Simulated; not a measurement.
**Se started on a Si site in diamond Si, 64 atoms, charge −1**

All numbers come from an electronic-structure code (PAW, plane waves, no spin–orbit coupling) at the single k point (¼, ¼, ¼) without its symmetry partners. The atoms were relaxed with PBEsol in a fixed cell; other functionals are single points on those atoms unless said otherwise. The valence top and gap of the host come from its small cell on a dense mesh, with the band extrema sought between the mesh points, lined up by the mean potential, PBEsol gap 0.46 eV, r²SCAN gap 0.76 eV. The charge correction uses an assumed dielectric constant of 11.7.

Relaxed structure:

```
Si Se
1.0
    10.86558    0.00000    0.00000
     0.00000   10.86558    0.00000
     0.00000    0.00000   10.86558
Si Se
63 1
Cartesian
  10.8628 0.0082 10.8653
  10.8372 10.8464 5.4056
  10.8368 5.4134 10.8381
  0.0074 5.4484 5.4381
  5.4041 10.8462 10.8388
  5.4356 0.0218 5.4380
  5.4356 5.4485 0.0102
  1.3619 1.3697 1.3643
  1.3397 1.3464 6.7782
  1.3392 6.7837 1.3406
  1.3683 6.8109 6.8037
  6.7766 1.3464 1.3410
  6.8028 1.3764 6.8047
  6.8017 6.8108 1.3703
  6.8292 6.8362 6.8308
  2.7157 2.7235 10.8607
  2.6966 2.7032 5.4222
  2.7017 8.1478 0.0011
  2.6996 8.1897 5.4504
  8.1419 2.7075 0.0019
  8.1817 2.7057 5.4499
  8.1466 8.1548 10.8575
  8.1392 8.1469 5.3986
  4.0777 4.0887 1.3606
  3.9700 3.9761 6.9444
  4.0670 9.5116 1.3576
  4.0739 9.5404 6.7976
  9.5019 4.0771 1.3579
  9.5275 4.0843 6.7976
  9.5073 9.5182 1.3593
  9.4931 9.5032 6.7957
  2.7143 0.0028 2.7156
  2.7006 0.0143 8.1440
  2.6962 5.4343 2.6978
  2.6974 5.4583 8.1789
  8.1418 0.0144 2.7024
  8.1454 0.0005 8.1470
  8.1777 5.4584 2.6988
  8.1387 5.4097 8.1405
  4.0766 1.3631 4.0785
  4.0679 1.3627 9.5070
  3.9688 6.9524 3.9708
  4.0737 6.7994 9.5278
  9.5048 1.3626 4.0698
  9.5072 1.3611 9.5095
  9.5258 6.7996 4.0757
  9.4939 6.8010 9.4964
  10.8580 2.7242 2.7176
  10.8655 2.7072 8.1440
  10.8647 8.1479 2.7033
  10.8547 8.1548 8.1489
  5.4205 2.7031 2.6984
  5.4478 2.7063 8.1837
  5.4484 8.1901 2.7017
  5.3963 8.1467 8.1409
  1.3588 4.0891 4.0796
  1.3570 4.0765 9.5036
  1.3564 9.5116 4.0686
  1.3573 9.5181 9.5096
  6.9435 3.9761 3.9715
  6.7958 4.0848 9.5298
  6.7960 9.5406 4.0763
  6.7946 9.5029 9.4947
  5.3869 5.4091 5.3900
```

Chemical potentials μ are those of reference phases of the elements at zero temperature by the same functional (the usual solids, diamond for C, grey Sn, and the molecules H2, N2, O2, F2, Cl2, Br2 and S8).

```csv
functional,E(defect) − E(host) − Σ nμ + q·E_VBM (eV),monopole (eV),alignment (eV),formation energy at E_F = VBM (eV),moment (μB),"wall time, shared host"
PBEsol,1.81,0.16,-0.12,1.85,1.0,11 s on NVIDIA GB300 (relaxation)
r²SCAN,2.47,0.16,-0.12,2.51,1.0,8.6 s on NVIDIA GB300
```

(1) How does the monopole term follow by hand for this cubic cell?

r²SCAN one-electron levels near the gap (the ten most localised at most), from the host's valence top, not corrected for the charge's images:

```
level (eV)  spin  filling  atoms sharing it  element of the atom with most weight
      0.54    up     1.00              23.7                                spread
      0.57  down     1.00              24.8                                spread
      0.96    up     0.95              63.1                                spread
      1.03    up     0.04              63.2                                spread
      1.04  down     0.01              63.3                                spread
```

The charge may sit partly in a band of the host, at the cell's one k point and not at the band edge; then the formation energy is too high and the charge correction doesn't apply as it stands.

One k point and a cell of this size can leave errors of several tenths of an eV in such numbers.

## Answers

(1) q²·α·e²/(4πε₀)/(2εL) with the Madelung constant α = 2.837 and e²/4πε₀ = 14.40 eV·Å: 1 × 2.837 × 14.40 / (2 × 11.7 × 10.866) = 0.16 eV.
